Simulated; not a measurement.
# ScBi

```xyz
4
Lattice="5.1291 0.0000 0.0000 -2.5645 4.4419 0.0000 0.0000 0.0000 5.9421" Properties=species:S:1:pos:R:3 pbc="T T T"
Sc    0.0000    2.9613   -0.3684
Sc    2.5645    1.4806    2.6026
Bi    0.0000    2.9613    2.6026
Bi    2.5645    1.4806    5.5737
```

Atom numbers follow the list: Sc1, Sc2, Bi3, Bi4.

The cell was built from the wurtzite type and relaxed in the same program, and has space group P6_3/mmc; it needn't be a known or the stable phase. The relaxation left the symmetry of that type.

No spin–orbit coupling, which matters for the heavy atoms here.

All numbers are computed: DFT, PBE, all-electron LAPW, scalar-relativistic; DFT, PBE, PAW with the program's default frozen-core files, scalar-relativistic.

For LAPW: a Γ-centred 8×8×5 k mesh, Fermi–Dirac smearing of 0.03 eV, basis error target 1 meV/atom, no spin polarisation. PAW takes a cutoff of 420 eV at this cell. The runs share mesh, smearing and spin set-up. Values come from LAPW unless marked.

```yaml
Band_gap: "none: bands cross the Fermi level, a metal"
Density_of_states_at_the_Fermi_level_0.2_eV_bin: 0.19 states/eV per cell
Löwdin_charges_with_0.12_e_of_the_cell_spilling_out_of_the_atomic_basis_so_their_sizes_and_signs_hang_on_that_basis: Sc1 0.78, Bi3 -0.72 e
Bader_charges_from_the_PAW_run: Sc1 +1.45, Bi3 -1.45 e
Volume_per_atom: 33.84 Å³
Pressure_at_this_cell: 0.2 kbar
```

Of two timed runs behind this (inputs of 4 atoms), the shorter took 71 s of wall time and the longer 2.6 min, on one thread of Arm Neoverse V1. Launch command: `dft run input.yaml --threads 1 --pin off --max-ram 4096MiB --backend cpu --events-out ev --progress --plain --runs-dir out`. The hosts were shared, and the program was a development build.
